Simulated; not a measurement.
Suppose AlP takes space group P6_422 (No. 181), with Al on 3c; P on 3d. The cell of AlP is invented: 4-connected net, two elements alternating.

These are results of DFT PBE, scalar-relativistic, plane waves, PAW, not measurements. Cutoff 420 eV, Γ-centred mesh, Gaussian smearing, no spin polarisation.

Energies over the elements count from the elements' standard structures at the same level, with no fitted energy shifts. The references include black phosphorus.

Task: Predict the relaxed structure.

Result:

Space group P6_422 (No. 181). a = 3.852 Å, b = 3.852 Å, c = 8.686 Å, α = 90.00°, β = 90.00°, γ = 120.00°
```json
{"atom": "Al", "site": "3c", "symmetry": "222", "x": "0.0000", "y": "0.5000", "z": "0.3333"}
{"atom": "P", "site": "3d", "symmetry": "222", "x": "0.5000", "y": "0.5000", "z": "0.1667"}
```

Al has 4 P at 2.41 Å; around P lie 4 Al at 2.41 Å. Another local minimum with the same sites may exist.

Task: And its energy and gap?

Result: The formation energy is −0.423 eV/atom. The gap on the 12×12×4 mesh of the 6-atom cell is 0.95 eV. Whether it is stable depends on the other phases of the system, which aren't compared here.

The last run used Gaussian smearing of 0.02 eV. Kohn–Sham gaps at this level usually fall short of measured ones. The reference form of P is held partly by dispersion forces, which this level lacks. A structure relaxed within its symmetry needn't be a true minimum.

Wall times with 6 atoms in the input, where recorded: PBE single point, 3.1 s; PBE cell relaxation (2 runs), 20 to 38 s each. They ran on one thread of AMD EPYC 7R43 (Zen 3). Launch command: `dft run input.yaml --threads 1 --pin off --max-ram 2048MiB --backend cpu --events-out ev --progress --plain --runs-dir out`. This isn't a like-for-like benchmark. The hosts were shared, so the times are rough. The program was a development build.
